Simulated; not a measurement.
Consider the substitution at a C–Zn bond: `C[CH2][Zn][CH2]C` + `Sc1ccccc1` → `CCSc1ccccc1` + `C[CH2][ZnH]`.

Program: an electronic-structure code. Geometries: PBE0-D4/def2-TZVP. ΔE: electronic, gas phase. CCSD(T)/CBS is the MP2 limit (def2-TZVPP, def2-QZVPP) plus CCSD(T) − MP2 in def2-TZVPP, frozen cores. Functionals use def2-TZVPP. B3LYP here is the variant with VWN-RPA as its local correlation; programs differ in this. Scalar relativity is left out up to krypton. One conformer a species, not always the lowest.

CCSD(T)/CBS gives +0.10 eV.

Q: Another level gave +0.11 eV. Which?
A. B3LYP/def2-TZVPP
B. PBE0/def2-TZVPP
C. r2SCANh-D4/def2-TZVPP
D. revPBE-D4/def2-TZVPP

A: B. PBE0 0.11, r2SCANh-D4 0.06, revPBE-D4 0.00, B3LYP 0.16 eV.

Largest T1 diagnostic among the species: 0.013.

From BLYP to BHLYP (50 % exact exchange), in def2-TZVPP and without D4, ΔE moves by −0.09 eV. Leaving LDA and LC-ωPBE aside and taking each functional with its dispersion term where it has one, the values, not all of them listed here, spread over 0.15 eV, from B97M-V to B2PLYP. LDA lies −0.11 eV from PBE without D4. The D4 term adds −0.11 eV with B3LYP and −0.07 eV with PBE0; it sums over pairs of atoms, weighted by their polarisabilities, and B3LYP, whose exchange is more repulsive, gets the larger term.

CCSD(T)/CBS has its own doubt, a few kJ/mol, so smaller differences from it don't rank the levels.

Wall-clock times of runs on species here (9 to 19 atoms): revPBE-D4/def2-TZVPP single point (4 runs), 1.4 to 12 s each on 2 to 4 threads, plus one NVIDIA H100 GPU for 3 of the runs; PBE0-D4/def2-TZVP vibrational analysis (3 runs), 71 s to 2.8 min each on 2 to 4 threads, plus one NVIDIA H100 GPU for 2 of the runs. They ran on AMD EPYC 7R13 or Arm Neoverse V2 (where recorded). Some hosts and some GPUs were shared, and the program was a development build.
